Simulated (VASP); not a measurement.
Hf3SnS4:

```
CELL_PARAMETERS angstrom
5.85382 0.00000 0.00000
0.00000 5.85382 0.00000
0.00000 0.00000 5.85382
ATOMIC_POSITIONS crystal
Hf 0.50000 0.00000 0.00000
Hf 0.00000 0.00000 0.50000
Hf 0.00000 0.50000 0.00000
Sn 0.00000 0.00000 0.00000
S 0.24431 0.75569 0.75569
S 0.75569 0.75569 0.24431
S 0.75569 0.24431 0.75569
S 0.24431 0.24431 0.24431
```

The cell was built by a generator and needn't be a form met in nature.

| Item | Value |
| --- | --- |
| Program | VASP 6.6.1 |
| Task | relaxation of cell and atoms |
| Functional | PBE |
| Potentials or basis | VASP PAW PBE potentials, release 64 (Hf_pv, Sn_d, S) |
| Cutoff | 520 eV |
| k mesh | 3 × 3 × 3 |
| Occupations | gaussian, width 0.15 eV |
| Spin | no spin polarisation |

At the start: pressure 7.0 GPa; volume 25.07 Å³/atom.

**Question.** Where does the relaxation end?

**Answer.** Over 9 steps the energy falls by 658.7 meV/atom and the volume is 22.04 Å³/atom (-12.1 %); space group P-43m (No. 215, to 0.05 Å).

Step by step:
| step | energy change (eV) | largest force (eV/Å) | pressure (GPa) | volume (Å³) |
| --- | --- | --- | --- | --- |
| 1 | 0.0000 | 4.4371 | 7.02 | 200.59 |
| 2 | -2.1541 | 1.1883 | -8.74 | 234.23 |
| 3 | -2.2349 | 1.6818 | -7.02 | 228.77 |
| 4 | -4.1372 | 0.9817 | -6.31 | 206.43 |
| 5 | -5.2233 | 0.5108 | -1.89 | 178.47 |
| 6 | -5.2266 | 0.3220 | -2.33 | 180.92 |
| 7 | -5.2284 | 0.3847 | -2.37 | 180.03 |
| 8 | -5.1943 | 0.5239 | 3.58 | 171.56 |
| 9 | -5.2694 | 0.0127 | 0.01 | 176.34 |

Final structure:
```
Hf Sn S
1.0
     5.60772    0.00000    0.00000
     0.00000    5.60772    0.00000
     0.00000    0.00000    5.60772
Hf Sn S
3 1 4
Direct
  0.50000 0.00000 0.00000
  0.00000 0.00000 0.50000
  0.00000 0.50000 0.00000
  0.00000 0.00000 0.00000
  0.29973 0.70027 0.70027
  0.70027 0.70027 0.29973
  0.70027 0.29973 0.70027
  0.29973 0.29973 0.29973
```

Time and hardware: the PBE cell relaxation behind this (8 atoms in its input) took 2.6 min on one MPI rank of Intel Xeon Platinum 8488C (Sapphire Rapids). The command was `mpirun -np 1 vasp_std > vasp.out`. The host was shared with other jobs.
